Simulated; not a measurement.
This guess for Zr2GaTeSe is about to be relaxed.

```xyz
5
Lattice="2.1453 -3.1888 0.0000 2.1453 3.1888 0.0000 0.0000 0.0000 8.0300" Properties=species:S:1:pos:R:3 pbc="T T T"
Zr    2.1453    0.0000    6.0609
Zr    2.1453    0.0000    1.9691
Ga    2.1453    0.0000    4.0150
Te    0.0000    0.0000    4.0150
Se    0.0000    0.0000    0.0000
```

The calculation used an electronic-structure code, DFT PBE, scalar-relativistic, plane waves, PAW. Cutoff 420 eV, Gaussian smearing, Γ-centred meshes. Cell and atoms relax first on a coarse mesh and then on a finer one. In between, the cell is made exact in the group found at 0.06 Å. In metals the finer mesh still leaves noise of several meV/atom or more. The steps can't lower the symmetry of their start. No spin polarisation in the relaxation; trial moments died out in a coarse test.

A guess keeps its type if space group and coordination stay and the shape of the cell changes little (axis ratios within about 15 %, angles within 6°); the volume may change.

Q: Will the relaxed cell still be of the starting type?

A: It doesn't keep its type. The symmetry goes from Cmmm (No. 65) to P4/mmm (No. 123). The volume per atom grows by 6.3 %, from 22.0 to 23.3 Å³. The shortest distance goes from 2.05 Å (Zr–Ga) to 2.66 Å (Ga–Te). Counting neighbours within 15 % of an atom's shortest distance, the start has Ga 4, Se 4, Te 2, Zr 1 and the end Ga 6, Se 8, Te 4, Zr 6. In detail, at the end Zr is surrounded by 1 Ga at 2.70 Å, 1 Zr at 2.88 Å, 4 Se at 3.02 Å, 4 Zr at 3.76 Å and 4 Te at 3.78 Å; Ga has 4 Te at 2.66 Å and 2 Zr at 2.70 Å; Te has 4 Ga at 2.66 Å; Se is surrounded by 8 Zr at 3.02 Å.

```xyz
5
Lattice="3.7581 0.0000 0.0000 0.0000 3.7581 0.0000 0.0000 0.0000 8.2663" Properties=species:S:1:pos:R:3 pbc="T T T"
Zr    1.8791    1.8791    6.8284
Zr    1.8791    1.8791    1.4379
Ga    1.8791    1.8791    4.1332
Te    0.0000    0.0000    4.1332
Se    0.0000    0.0000    0.0000
```

Energies over the elements count from the elements' standard structures at the same level, with no fitted energy shifts.

Q: At what energy does it end?

A: −0.01 eV/atom. The formation energy is too near zero to say whether this cell lies below the elements.

The last run used a 10×10×6 mesh (in the run's order of axes) for its 5-atom cell and Gaussian smearing of 0.10 eV. For metals, differences of a few meV/atom aren't resolved. These runs have no spin–orbit coupling, which can matter for Te. The reference forms of Se and Te are held partly by dispersion forces, which this level lacks. Symmetry constrained the relaxation, so the result can be a saddle point. Another cell of Zr2GaTeSe relaxed alike, in P3m1, lies 0.81 eV/atom lower, so this cell isn't the stable form at this level.

Wall time of the runs with 5 atoms in the input, where recorded: PBE single point (2 runs), 17 to 52 s each; PBE cell relaxation (3 runs), 3.4 to 8 min each. They ran on one thread of Arm Neoverse N1. Launch command: `dft run input.yaml --threads 1 --pin off --max-ram 2560MiB --backend cpu --events-out ev --progress --plain --runs-dir out`. This isn't a like-for-like benchmark. The hosts were shared with other jobs. The program was a development build.
